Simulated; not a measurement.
Theory: DFT PBE, scalar-relativistic, plane waves, PAW. All cells share a 420 eV cutoff and Γ-centred k meshes spaced at most about 0.3 Å⁻¹ (about 0.25 or finer for metals, 2π included). No spin polarisation.

Temperature and zero-point effects are left out.

Two relaxed structures of Y₅F:

1.

```
Y F
1.0
     3.65386    0.00000    0.00000
    -1.82693    3.16433    0.00000
     0.00000    0.00000   14.37038
Y F
5 1
Direct
  0.66667 0.33333 0.89894
  0.33333 0.66667 0.10106
  0.00000 0.00000 0.50000
  0.33333 0.66667 0.70310
  0.66667 0.33333 0.29690
  0.00000 0.00000 0.00000
```

2.

```
Y F
1.0
     3.66725    0.00000    0.00000
    -0.01208    6.11082    0.00000
    -0.06553   -0.63368   30.50284
Y F
20 4
Direct
  0.24573 0.56073 0.76062
  0.74621 0.05182 0.76704
  0.24838 0.22717 0.85732
  0.74832 0.72276 0.85720
  0.24568 0.18474 0.67683
  0.74382 0.68256 0.65469
  0.75055 0.42422 0.04764
  0.25047 0.92520 0.04793
  0.24945 0.57578 0.95236
  0.74953 0.07480 0.95207
  0.23996 0.64414 0.55355
  0.74575 0.11714 0.58111
  0.76004 0.35586 0.44645
  0.25425 0.88287 0.41889
  0.75431 0.81525 0.32317
  0.25618 0.31744 0.34531
  0.75427 0.43927 0.23938
  0.25379 0.94818 0.23296
  0.75162 0.77283 0.14268
  0.25168 0.27724 0.14280
  0.24498 0.62264 0.47677
  0.75372 0.99366 0.46176
  0.75502 0.37736 0.52323
  0.24628 0.00634 0.53824
```

Task: Which is lower in energy, and by how much?

Result: Cell 2 is lower, by 85 meV/atom. Cell 1 has space group P-3m1 (No. 164), 27.7 Å³/atom and no gap on its mesh; cell 2 has space group P-1 (No. 2), 28.5 Å³/atom and no gap. Counting Y atoms around F (those within 1.25 times the shortest such distance or 1.15 times the sum of covalent radii, 1.27 where that leaves under three; a slash parts the counts of unlike sites), cell 1 has F 6 and cell 2 has F 3/4. In cell 1, around Y on a site of symmetry 3m lie 3 F at 2.56 Å and 12 Y at 3.52–3.65 Å; around Y on a site of symmetry -3m lie 12 Y at 3.60–3.65 Å; F has 6 Y at 2.56 Å; 1 more site not described. In cell 2, Y on its first site is surrounded by 12 Y at 3.40–3.80 Å; Y on its second site has 11 Y at 3.42–3.67 Å and 1 Y at 4.06 Å; F on its first site has 2 Y at 2.34–2.40 Å, 2 Y at 2.57–2.65 Å, 5 F at 2.75–2.98 Å, 2 F at 3.67 Å, 3 F at 4.24–4.29 Å and 5 Y at 4.33–4.41 Å; 9 more sites not described. Origin: cell 1, invented; cell 2, invented, then shaken at random and relaxed again.

Cells relaxed within their symmetry can be saddle points.
